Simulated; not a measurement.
Computed with DFT PBE, scalar-relativistic, plane waves, PAW. All cells share a 420 eV cutoff and Γ-centred k meshes spaced at most about 0.3 Å⁻¹ (about 0.25 or finer for metals, 2π included). No spin polarisation.

All energies are static (0 K, no zero-point motion).

Two forms of Nb5N were relaxed alike.

A.

```xyz
6
Lattice="-3.2701 3.2701 2.2777 3.2701 -3.2701 2.2777 3.2701 3.2701 -2.2777" Properties=species:S:1:pos:R:3 pbc="T T T"
Nb    0.0000    0.0000    0.0000
Nb    3.9993    1.2787    0.0000
Nb    1.2787    2.5409    0.0000
Nb   -0.7292    1.9914    2.2777
Nb    1.9914    0.7292    2.2777
N     0.0000    0.0000    2.2777
```

B.

```xyz
12
Lattice="3.2252 0.0000 0.0000 0.0000 3.2252 0.0000 0.0000 0.0000 18.1061" Properties=species:S:1:pos:R:3 pbc="T T T"
Nb    0.0000    1.6126    3.1554
Nb    0.0000    1.6126   16.8948
Nb    1.6126    0.0000   14.9507
Nb    1.6126    0.0000    1.2113
Nb    0.0000    1.6126   13.3034
Nb    1.6126    0.0000    4.8027
Nb    0.0000    1.6126    6.4839
Nb    1.6126    0.0000   11.6222
Nb    0.0000    1.6126    9.8920
Nb    1.6126    0.0000    8.2141
N     0.0000    1.6126    0.9881
N     1.6126    0.0000   17.1180
```

Question: Which form is favoured at zero pressure, and by what margin per atom?

Answer: B is lower, by 41 meV/atom. A has space group I4/m (No. 87), 16.2 Å³/atom and no gap on its mesh; B has space group P4/nmm (No. 129), 15.7 Å³/atom and no gap. Counting Nb atoms around N (those within 1.25 times the shortest such distance or 1.15 times the sum of covalent radii, 1.27 where that leaves under three), A and B both have N 6. The denser one is the lower, and pressure would at first widen the difference. Both come from invented guesses. The lowest form computed isn't among them: it has space group I4/mmm (No. 139), 16.0 Å³/atom and lies 46 meV/atom below the best shown.

Cells relaxed within their symmetry can be saddle points. Some types were kept out of the candidates beforehand, so the set may lack a known form.
